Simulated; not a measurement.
## Two states of GdB$_{2}$Rh$_{3}$

```
CELL_PARAMETERS angstrom
5.59087 -0.00271 -0.05321
-2.79778 4.60895 0.02747
-0.02929 0.00055 3.17327
ATOMIC_POSITIONS crystal
Gd 0.02040 0.99082 0.00937
B 0.37400 0.69063 0.01306
B 0.71779 0.34185 0.00495
Rh 0.51352 0.96119 0.57444
Rh 0.46126 0.50180 0.47660
Rh 0.00057 0.44890 0.50634
```

Single point with PBE. Cutoff 420 eV, PAW datasets, 4×4×6 (shifted by 0.5, 0, 0.5 steps) k mesh, gaussian filling (width 0.2326 eV).

State A: Gd1 up (collinear spin). State B: no moments (no spin polarisation).

**Question.** Which state is lower, and how do they differ?

**Answer.** State A is lower by 1251.6 meV an atom at zero smearing; in free energy at this smearing B lies +1190.7 meV an atom from A.

```
state  free energy (meV/atom)  largest moment in a small sphere (μB)  net moment (μB/cell)  gap on mesh (eV)  pressure (GPa)  largest force (eV/Å)
    A                     0.0                                   6.96                  7.06             metal            12.2                  8.22
    B                  1190.7                                   0.00                  0.00             metal            10.9                  7.89
```

Origin: a cell with some sites substituted, so it need not be a known compound. Caveats: the k mesh is coarse if the cell is a metal; atoms or cell far from equilibrium; wide smearing; f shells without a U or exact exchange are poorly placed; open f shell without moments.

Of two timed runs behind this (inputs of 6 atoms), the shorter took 1.7 min of wall time and the longer 1.9 min, on one thread (processor not recorded). The program was a development build.
